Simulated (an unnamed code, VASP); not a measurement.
# Cross-check of Si26HC27 (V_Si-H) between VASP and the unnamed code, part 2 of 2

Aim: how closely do two programs agree when they are given the same cell, functional and k mesh? Of the first pair: The structure shown is the start of the unnamed-code relaxation below; VASP solves that cell, so the two are compared at the walk's first step.

VASP 6.6.1 and the unnamed code.

So far. Step 3 (VASP: single point, r2SCAN, start cell, pair 1): The run ends at a pressure of 6.57 GPa, with forces up to 3.1 eV/Å.

### 6. VASP: single point, r2SCAN, relaxed atoms in a fixed cell, pair 2

Level of this step: r2SCAN, spin-polarised from a ferromagnetic start; plane waves and PAW (Si, C, H) (VASP).

The same cell, functional and mesh now go to VASP, with its own data sets.

File INCAR:

```
SYSTEM = Si26HC27
PREC = Accurate
ENCUT = 580
EDIFF = 1E-06
NELM = 200
ISMEAR = 0
SIGMA = 0.01
LREAL = Auto
ALGO = Normal
METAGGA = R2SCAN
LASPH = .TRUE.
NELECT = 215
NBANDS = 152
ISPIN = 2
MAGMOM = -0 -0 -0 -0 -0 -0 0 -0 -0 -0 -0 -0 0 -0 0 0 -0 -0 -0 -0 -0 -0 0 -0 0 0 0 0 0 0 0 0 0 0 0.17 0.01 0 0.01 0 0 0 0.03 0.18 0.11 0 0 0.01 -0 0 0 0.04 0 0.03 -0
LORBIT = 11
LWAVE = .FALSE.
LCHARG = .FALSE.
ISIF = 2
ISYM = 0
NUPDOWN = 1
GGA_COMPAT = .FALSE.
LMIXTAU = .TRUE.
KPAR = 4
```

File POSCAR:

```
Si26HC27
1.0
    0.0000000000      6.5348887200      6.5348887200
    6.5348887200      0.0000000000      6.5348887200
    6.5348887200      6.5348887200      0.0000000000
Si C H
26 27 1
Direct
    0.0000392021      0.0001714807      0.9996412122
    0.9998723523      0.0003206089      0.3345275391
    0.0018899474      0.9956219822      0.6685362972
    0.9998040194      0.3349703394      0.9998523804
    0.9990391295      0.3343414087      0.3336771465
    0.9990948929      0.3340858422      0.6676583660
    0.0020259566      0.6696862497      0.9947845248
    0.9987631963      0.6687207798      0.3333749930
    0.0011124558      0.6698358557      0.6681679373
    0.3340073301      0.9999127735      0.0002146613
    0.3337630178      0.9958648709      0.3365176589
    0.3345014715      0.9942112713      0.6691790237
    0.3331008996      0.3340193164      0.0000842470
    0.3329924818      0.3341054691      0.3337362916
    0.3329502646      0.3339373372      0.6676548210
    0.3342968089      0.6701240863      0.9939288477
    0.3333708981      0.6697486188      0.3357932739
    0.6656670885      0.0001007129      0.0003133175
    0.6650093729      0.0001795403      0.3346827445
    0.6655580308      0.9998894638      0.6687070889
    0.6652946166      0.3349071046      0.9999382604
    0.6652055427      0.3349664028      0.3344596123
    0.6654501776      0.3339949436      0.6677828559
    0.6651260256      0.6694965251      0.9997674282
    0.6604051988      0.6695996821      0.3366209127
    0.6593453222      0.6701249798      0.6689775151
    0.0825359956      0.0844146404      0.0838051337
    0.0823797862      0.0849146078      0.4170658086
    0.0826473715      0.0845977670      0.7502347969
    0.0827683359      0.4179318238      0.0837969058
    0.0824581547      0.4179591756      0.4171071914
    0.0826687382      0.4179715193      0.7501315537
    0.0826877536      0.7508819115      0.0839236918
    0.0823441920      0.7509822689      0.4170369148
    0.0652093320      0.7569562320      0.7557951169
    0.4152498258      0.0857555407      0.0837403310
    0.4155830733      0.0846190133      0.4173042191
    0.4151577964      0.0859256206      0.7498313437
    0.4156217966      0.4179068444      0.0839397622
    0.4154633364      0.4179639694      0.4173511636
    0.4193450806      0.4073578836      0.7539631981
    0.4148355709      0.7497860725      0.0850029364
    0.4213004950      0.7570722621      0.3995279970
    0.4214288213      0.7562921998      0.7559908358
    0.7492470203      0.0843362829      0.0839095677
    0.7491352500      0.0844155398      0.4172180406
    0.7490679461      0.0857726968      0.7499167822
    0.7492009351      0.4177967678      0.0838743845
    0.7491552748      0.4179167175      0.4174427146
    0.7493030203      0.4179005566      0.7502771072
    0.7501664606      0.7499124891      0.0848482328
    0.7493074603      0.7508809649      0.4173447923
    0.7503488167      0.7497647990      0.7494919441
    0.3712445112      0.5525574337      0.7061416406
```

File KPOINTS:

```
Points of the shifted mesh
8
Reciprocal
 0.2500000000  0.2500000000  0.2500000000 1
 0.2500000000  0.2500000000  0.7500000000 1
 0.2500000000  0.7500000000  0.2500000000 1
 0.2500000000  0.7500000000  0.7500000000 1
 0.7500000000  0.2500000000  0.2500000000 1
 0.7500000000  0.2500000000  0.7500000000 1
 0.7500000000  0.7500000000  0.2500000000 1
 0.7500000000  0.7500000000  0.7500000000 1
```

Potentials, in the order of the species: Si, C and H (PBE family, release 64).

On the command line:

```bash
> mpirun -np 8 vasp_std
```

The log of the run:

```text
[banner, memory and clock lines left out]
running    8 mpi-ranks, on    1 nodes
[...]
[... a notice as in an earlier step ...]

 [... a notice as in an earlier step ...]

 LDA part: xc-table for (None), standard interpolation
 POSCAR, INCAR and KPOINTS ok, starting setup
[...]
entering main loop
       N       E                     dE             d eps       ncg     rms          rms(c)
DAV:   1     0.596543906843E+03    0.59654E+03   -0.10768E+05  4864   0.144E+03
DAV:   2    -0.498537369420E+03   -0.10951E+04   -0.10343E+04  5960   0.247E+02
DAV:   3    -0.574292868623E+03   -0.75755E+02   -0.74897E+02  5984   0.598E+01
DAV:   4    -0.575897532811E+03   -0.16047E+01   -0.15990E+01  5984   0.952E+00
DAV:   5    -0.575937322007E+03   -0.39789E-01   -0.39744E-01  6048   0.145E+00BRMIX: very serious problems
 the old and the new charge density differ
 old charge density:   213.00000 new  215.00000
BRMIX: very serious problems
 the old and the new charge density differ
 old charge density:   213.00000 new  215.00000
BRMIX: very serious problems
 the old and the new charge density differ
 old charge density:   213.00000 new  215.00000
BRMIX: very serious problems
 the old and the new charge density differ
 old charge density:   213.00000 new  215.00000
    0.478E+01
DAV:   6    -0.512858914517E+03    0.63078E+02   -0.14698E+02  5568   0.232E+01    0.270E+01
DAV:   7    -0.485803996405E+03    0.27055E+02   -0.11240E+01  5632   0.831E+00    0.109E+01
DAV:   8    -0.489948708447E+03   -0.41447E+01   -0.13329E+01  5688   0.875E+00    0.611E+00
DAV:   9    -0.491656386267E+03   -0.17077E+01   -0.30758E+00  5408   0.504E+00    0.222E+00
[...]
DAV:  20    -0.493266114593E+03   -0.38482E-05   -0.83194E-06  5424   0.776E-03    0.147E-02
DAV:  21    -0.493266118049E+03   -0.34565E-05   -0.25635E-06  3912   0.475E-03    0.483E-03
DAV:  22    -0.493266118443E+03   -0.39401E-06   -0.65650E-07  3176   0.232E-03
   1 F= -.49326612E+03 E0= -.49326612E+03  d E =-.624307E-24  mag=     1.0000
```

From OUTCAR (step 6):

```text
  FREE ENERGIE OF THE ION-ELECTRON SYSTEM (eV)
  ---------------------------------------------------
  free  energy   TOTEN  =      -493.2661184432 eV

  energy  without entropy=     -493.2661184432  energy(sigma->0) =     -493.26611844

 magnetization (x)
# of ion       s       p       d       tot
------------------------------------------
    1       -0.000  -0.000   0.000  -0.000
    2       -0.000  -0.000   0.000  -0.000
    3       -0.002  -0.004   0.000  -0.006
    4       -0.000  -0.000   0.000  -0.000
    5       -0.000  -0.000   0.000  -0.001
    6       -0.000  -0.000   0.000  -0.001
    7       -0.002  -0.003   0.000  -0.005
    8       -0.000  -0.001   0.000  -0.001
    9       -0.002  -0.003   0.000  -0.005
   10       -0.000  -0.001   0.000  -0.001
   11       -0.002  -0.004   0.000  -0.006
   12       -0.001  -0.003   0.000  -0.004
   13        0.000   0.001   0.000   0.001
[...]
--------------------------------------------------
tot          0.034   0.510   0.000   0.544
```

The run ends at a pressure of 6.92 GPa, with forces up to 0.058 eV/Å.

### 7. Side by side

What differs besides the data sets and the points named for the pairs above, as far as they apply: site moments are counted in spheres of each program's own size. Total energies have different zeros and are not compared.

Compared:

| quantity | unnamed code | VASP | difference |
| --- | --- | --- | --- |
| total moment, fixed by the input (μB) | 1.00 | 1.00 | 0.00 |
| moment on C43 (μB) | 0.18 | 0.18 | 0.00 |
| moment on C35 (μB) | 0.17 | 0.17 | 0.00 |
| moment on C44 (μB) | 0.11 | 0.11 | 0.00 |

The largest component of a force difference here is 40 meV/Å. The cell carries a charge of -2 e against a uniform background, so its pressure also hangs on how the neutralising background is counted, and in a defect's cell a gap may be the spacing between its levels.

### 8. Results

```
r.m.s. force difference (single point, r2SCAN, start cell, pair 1)                        : 0.91 % of the r.m.s. force
difference in moment on C43 (single point, r2SCAN, relaxed atoms in a fixed cell, pair 2) : 0.0040 μB
r.m.s. force difference (single point, r2SCAN, relaxed atoms in a fixed cell, pair 2)     : 7.5 meV/Å
```

In words: The r.m.s. force difference is 7.5 meV/Å (single point, r2SCAN, relaxed atoms in a fixed cell, pair 2), within the 12 meV/Å picked in this series as the mark of a large difference. Such differences can come from data sets, numerical settings and the points named under the comparisons, not from the functional's error against experiment.

[Lines on the potential files, build, host, timing and source positions are cut from VASP's logs without a mark.]

[Logs are printed without paths, hosts, clocks, repeated set-up lines and the standing remarks that a program may print on its own settings, such as how far it seeks lower states.]

[Hosts, paths, dates, database ids (printed as entryN), source tags and the programs' standing remarks are cut or masked in the printed files.]

[VASP runs that did not converge can be left out without a line of their own.]
